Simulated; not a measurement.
**Ti2Si: rattling a relaxed structure**

Computed with DFT PBE, scalar-relativistic, plane waves, PAW. Cutoff 420 eV; k points 14×14×14 on the computed 3-atom cell (Γ-centred); Gaussian smearing, width 0.10 eV; no spin polarisation.

The cell below (3 atoms, Fm-3m (No. 225)) is relaxed within its symmetry. It is a trial structure, and others of Ti2Si can lie lower.

```xyz
3
Lattice="0.0000 2.9840 2.9840 2.9840 0.0000 2.9840 2.9840 2.9840 0.0000" Properties=species:S:1:pos:R:3 pbc="T T T"
Ti    1.4920    1.4920    1.4920
Ti    4.4761    4.4761    4.4761
Si    0.0000    0.0000    0.0000
```

For the test a repeat of it with 6 atoms was strained at random by about 1.5 %, the atoms were moved at random (σ = 0.05 Å), and all was relaxed without symmetry on a coarse k mesh with 0.1 eV smearing.

The k mesh leaves about 4 meV/atom of noise in metals.

**Question.** Does it come back?

**Answer.** It returns to Fm-3m (No. 225), within 1 meV/atom of the start's energy. No instability shows in this cell, though one random start can't exclude a very soft mode.

Cost: 3 runs of about 5.5 core-minutes in all, on Intel Xeon Platinum 8259CL (Skylake/Cascade Lake) (shared hosts).